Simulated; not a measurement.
## SbPbBrO$_{2}$, a known structure type with other elements, at an estimated volume

```
Pb Sb O Br
1.0
     5.77841    0.00000    0.00000
     2.88920   -6.31417    0.00000
     0.00000    0.00000   -5.61855
Pb Sb O Br
2 2 4 2
Direct
  0.38120 0.23760 0.75000
  0.61880 0.76240 0.25000
  0.07950 0.84100 0.75000
  0.92050 0.15900 0.25000
  0.21830 0.00000 0.00000
  0.78170 0.00000 0.50000
  0.78170 0.00000 0.00000
  0.21830 0.00000 0.50000
  0.74580 0.50840 0.75000
  0.25420 0.49160 0.25000
```

Single point with PBE, no spin polarisation. Cutoff 420 eV, PAW datasets, 5×5×5 Γ-centred k mesh, methfessel-paxton filling (width 0.2851 eV).

Forces: The largest is on Sb3 (and as large on other atoms): 0.84 eV/Å, components (0.00, -0.84, 0.00). It makes 62° with the line to a nearest neighbour, O5 at 2.14 Å.
Band edges: Within 0.7 eV of the edges, the states project mainly on O p (41 %), Br p (23 %) and Sb s (15 %) below the gap and on Pb p (49 %) and Sb p (22 %) above it.
Formation energy: -1.20 eV an atom against the elements' usual phases (free molecules for gases, crystals otherwise, with no correction for O₂ or N₂), so it is bound against them; other compounds may still compete. Relaxing would lower it.
Charges: Bader charges in e: Sb +1.79, Pb +1.30, Br -0.66, O -1.21. In the mean Sb gives up most and O takes most.
Contacts: Sb–O at 2.14 Å: least valence density 0.60 e/Å³ and ELF 0.29 there. O–O at 2.52 Å: least valence density 0.22 e/Å³ and ELF 0.08 there, a closed-shell (ionic or weak) contact. Pb–O at 2.62 Å: least valence density 0.24 e/Å³ and ELF 0.14 there, a closed-shell (ionic or weak) contact. Both are smooth PAW fields, read partly inside the augmentation spheres.
Stress: The pressure is -0.8 GPa (compression positive), so with the atoms held at these fractions the cell would first shrink; the forces are large, so a full relaxation may end otherwise. The principal stresses -1.9, -0.8, 0.2 GPa differ, so its shape would change too.
Electronic structure: The gap is 1.73 eV, direct at the points sampled.

Origin: a known structure type with other elements, at an estimated volume, so it need not be a known compound. Caveats: no spin-orbit coupling, which can shift this gap by tenths of an eV; wide smearing.

The run behind this (10 atoms in its input) took 1.8 min on one thread (processor not recorded). The program was a development build.
